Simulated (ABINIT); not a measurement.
Write the native input for ABINIT 10.8.3 (patched build) that does the following.

```
Task                : single point
Functional          : PBE
Potentials or basis : JTH PAW PBE v2.0
Cutoff              : 408 eV
k mesh              : 8 × 8 × 8
Occupations         : fermi-dirac, width 0.05 eV
Spin                : no spin polarisation
Fine-grid cutoff    : 816.342 eV
```

The structure of MoAs2 lies in POSCAR:

```
MoAs2
1.0
    0.0000000000      3.0593800000      3.0593800000
    3.0593800000      0.0000000000      3.0593800000
    3.0593800000      3.0593800000      0.0000000000
Mo As
1 2
Direct
    0.0000000000      0.0000000000      0.0000000000  Mo
    0.2500000000      0.2500000000      0.2500000000  As
    0.5000000000      0.5000000000      0.5000000000  As
```

The cell was built by a generator and needn't be a form met in nature.

The input as run:

run.abi

```
# Pseudopotentials
pp_dirpath "./"
pseudos "Mo.GGA_PBE-JTH.xml, As.GGA_PBE-JTH.xml"

# Structure
structure "poscar:POSCAR"
natom 3

# Plane-wave basis
ecut 408.170794 eV
pawecutdg 30.0
pawxcdev 0

# k points
kptopt 1
ngkpt 8 8 8
nshiftk 1
shiftk 0.0 0.0 0.0

# Exchange and correlation
ixc 11

# Bands and occupations
nband 27
occopt 3
tsmear 0.00183747

# SCF cycle
nstep 100
tolvrs 1.0e-9

# Output
iomode 3
prtwf 0
prteig 0
prtebands 0
prtden 1
prtvha 1
prtvclmb 1
prtpot 1
```

Potentials or basis: JTH PAW PBE v2.0.

Command:

```console
$ abinit run.abi > log 2>&1
```

Results of the run:

```yaml
Pressure: 0.0 GPa
Band_gap_on_the_k_mesh: none (metal or under the smearing width)
Valence_electrons_inside_the_program's_atomic_spheres: Mo 11.25; As 12.69, 12.57
```

Run time: 65 s on 1 thread of Arm Neoverse N1, on a shared host, peak memory 0.13 GiB.
